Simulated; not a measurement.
**Relaxing an invented TeO structure**

Theory: DFT PBE, scalar-relativistic, plane waves, PAW. Cutoff 420 eV, Gaussian smearing, Γ-centred meshes. Cell and atoms relax first on a coarse mesh, the cell is then made exact in the group found at 0.06 to 0.08 Å, and last on a converged mesh; the steps can't lower the symmetry of their start. No spin polarisation.

The cell of TeO is invented: random cell by space group and Wyckoff sites (C2/m, No. 12). Its size is a rough estimate.

Space group C2/m (No. 12). a = 4.824 Å, b = 3.723 Å, c = 5.461 Å, α = 90.00°, β = 105.17°, γ = 90.00°
```tsv
atom	site	symmetry	x	y	z
Te	2a	2/m	0.0000	0.0000	0.0000
O	2c	2/m	0.0000	0.0000	0.5000
```

Formation energies are uncorrected and refer to the elements' standard structures at the same level (O₂ as a molecule).

Question: Where does the relaxation end?

Answer: The symmetry goes from C2/m (No. 12) to P4/mmm (No. 123). The volume per atom shrinks by 12.7 %, from 23.7 to 20.7 Å³. The shortest distance goes from 2.73 Å (Te–O) to 2.03 Å (Te–O). Conventional cell: a = 3.189 Å, c = 4.064 Å. Te is surrounded by 2 O at 2.03 Å; around O lie 2 Te at 2.03 Å.

```yaml
crystal:
  lattice:
    - [3.18894, 0.00000, 0.00000]
    - [0.00000, 3.18894, 0.00000]
    - [0.00000, 0.00000, 4.06434]
  atoms:
    - { symbol: Te, position: [0.00000, 0.00000, 0.00000] }
    - { symbol: O, position: [0.00000, 0.00000, 0.50000] }
```

Question: Give its energy and gap.

Answer: The energy over the elements is −0.36 eV/atom. The gap on the 14×14×12 mesh of the 2-atom cell is 0 eV (a metal).

The last run used Gaussian smearing of 0.10 eV. The end has Cmmm (No. 65) at a tolerance of 0.01 Å; the cell shown is made exact in the group found at 0.05 Å. These runs have no spin–orbit coupling, which can matter for Te. The reference form of Te is held partly by dispersion forces, which this level lacks. Symmetry constrained the relaxation, so the result can be a saddle point. Another cell of the same search, in Cmcm, lies 163 meV/atom lower, so this cell isn't the stable form at this level.

Run times: 3 of the runs behind this (PBE cell relaxation; inputs of 2 to 8 atoms) took 67 s to 7.4 min of wall time each, on 1 to 4 threads of Arm Neoverse N1. Launch command of the longest: `dft run input.yaml --threads 4 --pin off --max-ram 10240MiB --backend cpu --events-out ev --progress --plain --runs-dir out`. The hosts were shared, and the program was a development build.
